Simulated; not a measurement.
Relaxing potassium (fcc)

Theory: DFT, LDA (PW92), plane waves (420 eV) with PAW, scalar-relativistic. (PAW data from PBE, frozen cores regenerated.)

k-point mesh 8×8×8, Fermi-Dirac smearing 0.1 eV, no spin polarisation. Cell and atoms relax.

Starting structure:

```yaml
crystal:
  lattice:
    - [0.0, 3.2915437429, 3.2915437429]
    - [3.2915437429, 0.0, 3.2915437429]
    - [3.2915437429, 3.2915437429, 0.0]
  atoms:
    - { symbol: K, position: [0.0, 0.0, 0.0] }
hamiltonian:
  xc: lda
  pseudopotentials:
    kind: paw
    paw:
      K: "pseudopotentials/K.paw"
basis:
  ecutwfc: 420
  fft_grid_basis: typed
kpoints:
  mp_grid: { grid: [8, 8, 8], shift: [0, 0, 0] }
magnetization:
  spin_polarized: false
scf:
  occupations: { method: fermi_dirac, width: 0.1 }
relax:
  max_steps: 60
  f_tol: 0.01
  cell: {}
```

**Question.** The pressure at the start is -0.4 GPa. By how much does the volume change?

**Answer.** From 71.32 to 64.70 Å³ per atom, -9.3 %. The final cell has a = 6.373 Å.

**Question.** How much energy does the relaxation gain?

**Answer.** 8.3 meV per atom.

Run time: the run behind this needed 2.6 s (wall time) on 2 threads of Arm Neoverse V1. The host was shared, so the time is rough. The program was a development build.
